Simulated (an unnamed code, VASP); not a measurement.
# Two plane-wave programs on SiC

```
CELL_PARAMETERS angstrom
3.13881 0.00000 0.00000
-1.56940 2.71829 0.00000
0.00000 0.00000 4.91621
ATOMIC_POSITIONS crystal
Si 0.33333 0.66667 0.00000
Si 0.66667 0.33333 0.50000
C 0.33333 0.66667 0.50000
C 0.66667 0.33333 0.00000
```

Measurements of this composition are mostly on another form, of space group No. 186.

Alike in both runs: functional r2SCAN; k mesh 9 × 9 × 4; occupations gaussian, width 0.1 eV; no spin polarisation.

The unnamed code relaxed the structure, and its values are those at the end. VASP's run is a single point on that final structure, the one shown.

```csv
,VASP,unnamed code
version,VASP 6.6.1,unnamed code
potentials or method,"VASP PAW PBE potentials, release 64 (Si, C)","scalar-relativistic, plane waves, PAW"
plane-wave cutoff (eV),520,600
valence electrons in the cell,16,16
```

|  | VASP | unnamed code | unnamed code less VASP |
| --- | --- | --- | --- |
| gap on the k mesh at the Fermi level (eV) | 0.12 | 0.12 | -0.003 |
| least direct gap on the mesh (eV) | 1.80 | 1.79 | -0.006 |
| pressure (GPa) | -0.2 | 0.0 | +0.21 |

With one functional, cell and mesh, what is left measures potentials, basis and numerics.

Caveats: the PAW data sets were made with another functional, which shifts forces and pressure a little (VASP); an odd mesh through Γ misses points on the zone boundary, where band edges often lie. r2SCAN opens gaps a little over a GGA but as a rule still falls short of measured ones.

Cost of the runs:

- unnamed code: 5.7 s of wall time on 4 threads of an Intel Xeon 6975P-C (Granite Rapids), started by `dft run input.yaml --threads 4 --pin off --max-ram 8192MiB --backend cpu --events-out ev --progress --plain --runs-dir out`.

Each time is that of a single run on a host shared with other jobs, which can slow it. The unnamed code's time covers its whole relaxation, of 7 steps. The unnamed code was a development build. These times show the scale of the cost.
